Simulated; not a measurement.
Method: DFT PBE, scalar-relativistic, plane waves, PAW. All cells share a 420 eV cutoff and Γ-centred k meshes spaced at most about 0.3 Å⁻¹ (about 0.25 or finer for metals, 2π included). No spin polarisation.

Temperature and zero-point effects are left out.

Compare these two cells of Al3BAs2, each relaxed at this level.

1.

```cif
data_structure
_symmetry_space_group_name_H-M 'R-3m:H'
_symmetry_Int_Tables_number 166
_cell_length_a 6.3869
_cell_length_b 6.3869
_cell_length_c 8.7041
_cell_angle_alpha 90.000
_cell_angle_beta 90.000
_cell_angle_gamma 120.000
_cell_volume 307.49
loop_
_atom_site_label
_atom_site_type_symbol
_atom_site_symmetry_multiplicity
_atom_site_Wyckoff_symbol
_atom_site_fract_x
_atom_site_fract_y
_atom_site_fract_z
_atom_site_occupancy
Al1 Al 9 d 0.83333 0.16667 0.16667 1
B1 B 3 a 0.00000 0.00000 0.00000 1
As1 As 6 c 0.33333 0.66667 0.30313 1
```

2.

```cif
data_structure
_symmetry_space_group_name_H-M 'P4mm'
_symmetry_Int_Tables_number 99
_cell_length_a 4.3697
_cell_length_b 4.3697
_cell_length_c 5.8668
_cell_angle_alpha 90.000
_cell_angle_beta 90.000
_cell_angle_gamma 90.000
_cell_volume 112.02
loop_
_atom_site_label
_atom_site_type_symbol
_atom_site_symmetry_multiplicity
_atom_site_Wyckoff_symbol
_atom_site_fract_x
_atom_site_fract_y
_atom_site_fract_z
_atom_site_occupancy
Al1 Al 1 a 0.00000 0.00000 0.67943 1
Al2 Al 2 c 0.50000 0.00000 0.96781 1
B1 B 1 b 0.50000 0.50000 0.89933 1
As1 As 1 a 0.00000 0.00000 0.25472 1
As2 As 1 b 0.50000 0.50000 0.28037 1
```

Question: Which form is favoured at zero pressure, and by what margin per atom?

Answer: Cell 1 is lower, by 139 meV/atom. Cell 1 has space group R-3m (No. 166), 17.1 Å³/atom and no gap on its mesh; cell 2 has space group P4mm (No. 99), 18.7 Å³/atom and no gap. Counting As or B atoms around Al (for each partner element, those within 1.25 times its shortest distance or 1.15 times the sum of covalent radii, where it is the nearest in units of that sum or under 1.3; a slash parts the counts of unlike sites), cell 1 has Al 4 and cell 2 has Al 1/6. Cell 1 holds As–As pairs (shortest 2.38 Å); in cell 2 the shortest As–As distance is 3.09 Å. The denser one is the lower, and pressure would at first widen the difference. Even the lower one lies +0.30 eV/atom against the reference forms of the elements (uncorrected), so neither is stable at this level. In cell 1, Al has 2 B at 2.35 Å and 2 As at 2.52 Å; B is surrounded by 6 Al at 2.35 Å; As has 1 As at 2.38 Å and 3 Al at 2.52 Å. In cell 2, Al on a site of symmetry 4mm has 1 As at 2.49 Å and 4 Al at 2.76 Å; B has 4 Al at 2.22 Å and 1 As at 2.24 Å; around As on its first site lie 1 Al at 2.49 Å and 4 Al at 2.76 Å; 2 more sites not described. Both come from invented guesses. The lowest form computed isn't among them: it has space group P-3m1 (No. 164), 16.0 Å³/atom and lies 236 meV/atom below the best shown.

Cells relaxed within their symmetry can be saddle points. Some structure types and database cells were kept out of the candidates from the start, so a known form may be missing.
